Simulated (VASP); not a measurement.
The system is GeSe2.

```
Ge Se
1.0
     0.00000    3.27552    3.27552
     3.27552    0.00000    3.27552
     3.27552    3.27552    0.00000
Ge Se
1 2
Direct
  0.00000 0.00000 0.00000
  0.25000 0.25000 0.25000
  0.75000 0.75000 0.75000
```

The cell was built by a generator and needn't be a form met in nature.

Base run:

* Program: VASP 6.6.1
* Functional: PBE
* Potentials or basis: VASP PAW PBE potentials, release 64 (Ge_d, Se)
* Cutoff: 520 eV
* k mesh: 6 × 6 × 6
* Occupations: fermi-dirac, width 0.02 eV
* Spin: no spin polarisation

Its results: band gap on the k mesh none (metal or under the smearing width); pressure 1.0 GPa.

Question: The run is repeated on the same cell with these changes: functional from PBE to HSE06; k mesh from 6 × 6 × 6 to 4 × 4 × 4. What comes out?

Answer: Band gap on the k mesh none (metal or under the smearing width); pressure -0.2 GPa.

Several settings changed at once, so the effect can't be laid on one alone.

Caveats: some runs use coarse meshes; the PAW data sets were made with another functional, which shifts forces and pressure a little (some runs).

Wall time of the runs with 3 atoms in the input: PBE single point, 15 s; HSE06 single point, 15 min. They ran on one MPI rank of Intel Xeon Platinum 8488C (Sapphire Rapids). Launch command: `mpirun -np 1 vasp_std > vasp.out`. Each time covers all that its run computed. The hosts were shared, so the times are rough.
